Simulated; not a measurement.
Level of theory: DFT PBE, scalar-relativistic, plane waves, PAW. Several structures of Mg₂CdS₃ from a search were relaxed, and the powder pattern of one of them was computed from 10° to 70° in 2θ (λ = 1.5406 Å).

Cu Kα1 powder pattern (kinematic, no thermal factors).
2θ (°) (relative intensity): 14.42 (66), 19.70 (71), 25.10 (100), 26.91 (61), 28.54 (80), 29.07 (19), 30.65 (28), 32.11 (23), 37.13 (37), 38.78 (15), 40.02 (16), 41.19 (22), 43.54 (9), 44.22 (79), 47.83 (17), 48.55 (75), 50.91 (4), 51.52 (12), 52.53 (52), 53.48 (5), 53.48 (9), 53.79 (4), 55.46 (1), 55.69 (8), 57.59 (7), 57.62 (4), 59.07 (2), 59.08 (6), 60.25 (1), 61.16 (6), 61.16 (1), 61.80 (1), 62.02 (3), 63.83 (3), 66.31 (4), 67.17 (2), 67.75 (9), 67.75 (17), 67.99 (2), 67.99 (3), 69.69 (5), 69.72 (5)

Task: Which structure gives it?
A. Space group Cmc2_1 (No. 36), orthorhombic, a = 12.279 Å, b = 7.089 Å, c = 6.622 Å. Mg has 4 S at 2.46–2.47 Å; Cd has 4 S at 2.56–2.57 Å; around S on a site of symmetry m lie 2 Mg at 2.46 Å and 2 Cd at 2.56–2.57 Å; 1 more site not described.
B. Space group P-3m1 (No. 164), trigonal, a = 3.764 Å, c = 9.234 Å. Mg is surrounded by 6 S at 2.63–2.64 Å; around Cd lie 6 S at 2.72 Å; S on a site of symmetry 3m is surrounded by 3 Mg at 2.63 Å and 3 Cd at 2.72 Å; 1 more site not described.
C. Space group I4/mmm (No. 139), tetragonal, a = 3.770 Å, c = 16.016 Å. Around Mg lie 6 S at 2.60–2.68 Å; Cd is surrounded by 6 S at 2.67–2.72 Å; around S on a site of symmetry 4mm lie 5 Mg at 2.60–2.67 Å and 1 Cd at 2.72 Å; 1 more site not described.

Result: A. Its strongest line, at 2θ = 25.10°, has d = λ/(2 sin θ) = 3.545 Å and is the (3 1 0) reflection of the conventional Cmc2_1 cell with a = 12.279 Å, b = 7.089 Å, c = 6.622 Å. The others have their strongest lines at 33.6° (I4/mmm); 33.6° (P-3m1). In energy it is the lowest of those shown.

These are computed cells and needn't be stable.

Time and hardware: 3 of the runs behind this (PBE cell relaxation; inputs of 6 to 12 atoms) took 24 to 70 s of wall time each, on one thread of Intel Xeon 6975P-C (Granite Rapids). Launch command: `dft run input.yaml --threads 1 --pin off --max-ram 2560MiB --backend cpu --events-out ev --progress --plain --runs-dir out`. The hosts were shared, so the times are rough. The program was a development build.
